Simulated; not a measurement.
Method: DFT PBE, scalar-relativistic, plane waves, PAW. All cells share a 420 eV cutoff and Γ-centred k meshes spaced at most about 0.3 Å⁻¹ (about 0.25 or finer for metals, 2π included). No spin polarisation in the final relaxations.

All energies are static (0 K, no zero-point motion). All come from trial cells, and lower structures may exist.

Question: Order these relaxed structures of P₃C₂ by energy, lowest first, with the energy over the lowest of them.
1.

```cif
data_structure
_symmetry_space_group_name_H-M 'P-3m1'
_symmetry_Int_Tables_number 164
_cell_length_a 2.8847
_cell_length_b 2.8847
_cell_length_c 9.8763
_cell_angle_alpha 90.000
_cell_angle_beta 90.000
_cell_angle_gamma 120.000
_cell_volume 71.17
loop_
_atom_site_label
_atom_site_type_symbol
_atom_site_symmetry_multiplicity
_atom_site_Wyckoff_symbol
_atom_site_fract_x
_atom_site_fract_y
_atom_site_fract_z
_atom_site_occupancy
P1 P 1 a 0.00000 0.00000 0.00000 1
P2 P 2 d 0.66667 0.33333 0.25034 1
C1 C 2 d 0.66667 0.33333 0.69285 1
```

2.

```cif
data_structure
_symmetry_space_group_name_H-M 'P-3m1'
_symmetry_Int_Tables_number 164
_cell_length_a 2.9012
_cell_length_b 2.9012
_cell_length_c 7.9416
_cell_angle_alpha 90.000
_cell_angle_beta 90.000
_cell_angle_gamma 120.000
_cell_volume 57.89
loop_
_atom_site_label
_atom_site_type_symbol
_atom_site_symmetry_multiplicity
_atom_site_Wyckoff_symbol
_atom_site_fract_x
_atom_site_fract_y
_atom_site_fract_z
_atom_site_occupancy
P1 P 1 b 0.00000 0.00000 0.50000 1
P2 P 2 d 0.33333 0.66667 0.86013 1
C1 C 2 c 0.00000 0.00000 0.23452 1
```

3.

```cif
data_structure
_symmetry_space_group_name_H-M 'R-3m:H'
_symmetry_Int_Tables_number 166
_cell_length_a 2.8802
_cell_length_b 2.8802
_cell_length_c 27.0014
_cell_angle_alpha 90.000
_cell_angle_beta 90.000
_cell_angle_gamma 120.000
_cell_volume 193.98
loop_
_atom_site_label
_atom_site_type_symbol
_atom_site_symmetry_multiplicity
_atom_site_Wyckoff_symbol
_atom_site_fract_x
_atom_site_fract_y
_atom_site_fract_z
_atom_site_occupancy
P1 P 6 c 0.00000 0.00000 0.78710 1
P2 P 3 a 0.00000 0.00000 0.00000 1
C1 C 6 c 0.66667 0.33333 0.90338 1
```

4.

```cif
data_structure
_symmetry_space_group_name_H-M 'P-4m2'
_symmetry_Int_Tables_number 115
_cell_length_a 2.7826
_cell_length_b 2.7826
_cell_length_c 7.5416
_cell_angle_alpha 90.000
_cell_angle_beta 90.000
_cell_angle_gamma 90.000
_cell_volume 58.39
loop_
_atom_site_label
_atom_site_type_symbol
_atom_site_symmetry_multiplicity
_atom_site_Wyckoff_symbol
_atom_site_fract_x
_atom_site_fract_y
_atom_site_fract_z
_atom_site_occupancy
P1 P 2 g 0.00000 0.50000 0.36227 1
P2 P 1 b 0.50000 0.50000 0.00000 1
C1 C 2 g 0.50000 0.00000 0.38281 1
```

Answer: 2 (0 meV/atom), 1 (189 meV/atom), 3 (281 meV/atom), 4 (510 meV/atom). Forms: 2 P-3m1; 1 P-3m1; 3 R-3m; 4 P-4m2. Counting C atoms around P (those within 1.25 times the shortest such distance or 1.15 times the sum of covalent radii; the shortest distance is added where it is long for a bond; a slash parts the counts of unlike sites): cell 2 has P 2/3; cell 1 has P 3/6 from 3.5 Å; cell 3 has P 3/6 from 3.1 Å; cell 4 has P 4 from 3.2 Å/5. Even the lowest lies +0.58 eV/atom against the elements.

Weakly bound directions are ill-defined at this level, which has no dispersion term (P-3m1 at 11.6 Å³/atom, P-3m1 at 14.2 Å³/atom, R-3m, P-4m2), and this can change margins and order among such cells. In P-3m1 at 11.6 Å³/atom, P-3m1 at 14.2 Å³/atom, R-3m, P-4m2 an odd number of electrons in the primitive cell allows no gap without spin; a larger cell or a magnetic state could open one. Cells relaxed within their symmetry can be saddle points. Some candidate types were left out of the draw beforehand, so a known form may be missing.

Run times: 4 of the runs behind this (PBE cell relaxation; inputs of 5 atoms) took 95 s to 13 min of wall time each, on one thread of Intel Xeon at 2.5 GHz (Skylake/Cascade Lake). Launch command: `dft run input.yaml --threads 1 --pin off --max-ram 2560MiB --backend cpu --events-out ev --progress --plain --runs-dir out`. The hosts were shared, so the times are rough. The program was a development build.
